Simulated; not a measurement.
# Gradients around a point defect in MgO with Ca replacing Mg

Defect: Ca replacing Mg, neutral cell, 54 atoms; a supercell of MgO (rock salt type, Fm-3m) built from a diffraction structure from the COD, with the ions relaxed around the defect (PBE).

Space group Fm-3m (No. 225); a = 12.6510 Å.

| site | Wyckoff | site symmetry | x | y | z |
| --- | --- | --- | --- | --- | --- |
| Ca | 4a | m-3m | 0.0000 | 0.0000 | 0.0000 |
| Mg2 | 48h | m.m2 | 0.1681 | 0.1681 | 0.0000 |
| Mg5 | 32f | .3m | 0.3335 | 0.1665 | 0.1665 |
| Mg15 | 24e | 4m.m | 0.5000 | 0.5000 | 0.3343 |
| O28 | 32f | .3m | 0.1666 | 0.1666 | 0.1666 |
| O30 | 24e | 4m.m | 0.5000 | 0.5000 | 0.1747 |
| O32 | 48i | m.m2 | 0.5000 | 0.3332 | 0.3332 |
| O41 | 4b | m-3m | 0.5000 | 0.5000 | 0.5000 |

One atom of each set is listed; the run and its k-mesh use a cell of 54 atoms with edges of 8.95, 8.95, 8.95 Å.

Method: Kohn–Sham DFT, r2SCAN, plane waves and PAW, scalar-relativistic, 500 eV cutoff, Γ-centred 3×3×3 k-points, Fermi–Dirac smearing 0.01 eV.

C_Q = eQV_zz/h, which is 24.18 MHz for Q = 1 b and V_zz = 10²¹ V/m²; η = (V_xx − V_yy)/V_zz.

Moments used: Q(43Ca) = -40.80 mb; Q(17O) = -25.58 mb; Q(25Mg) = 199.4 mb.

Problem. What gradients do the nuclei at and around the defect feel?

Solution. The run is not spin-polarised.

| site | atoms alike | distance (Å) | V_zz (10²¹ V/m²) | η | C_Q (MHz) |
| --- | --- | --- | --- | --- | --- |
| Ca | 1 | 0.00 | 0.00 | – | 0 |
| O30 | 6 | 2.21 | -2.61 | 0.00 | 1.61 |
| Mg2 | 12 | 3.01 | -0.23 | 0.91 | -1.10 |
| O28 | 8 | 3.65 | 0.10 | 0.00 | -0.065 |
| Mg15 | 6 | 4.23 | -0.76 | 0.00 | -3.66 |
| O32 | 12 | 4.71 | -0.66 | 0.15 | 0.411 |
| Mg5 | 8 | 5.16 | 0.006 | 0.00 | 0.027 |
| O41 | 1 | 6.33 | 0.00 | – | 0 |

In the pure host every site is cubic and has no gradient, so all of these come from the defect and its images; values under about 0.05 can also be noise of the relaxation.

The impurity has 6 O at 2.21 Å.

The defect repeats with the cell of 54 atoms, so it feels its images. O32, Mg5 and O41 lie about as near to a second image as to the first, so V_zz and η there (zeros too) aren't those beside a lone defect. The relaxation keeps the site symmetry m-3m of the start, so the impurity can't leave its site; a start off the site could end lower. Where η is near 1 the sign of V_zz means little.

Time and hardware: the run behind this (54 atoms in its input) took 2.5 min on one thread of Arm Neoverse V1, with a peak memory of 2.6 GiB. Command: `dft run input.yaml --threads 1 --pin off --max-ram 3072MiB --backend cpu --events-out ev --progress --plain --runs-dir out`. The machine was shared with other jobs. The program was a development build.
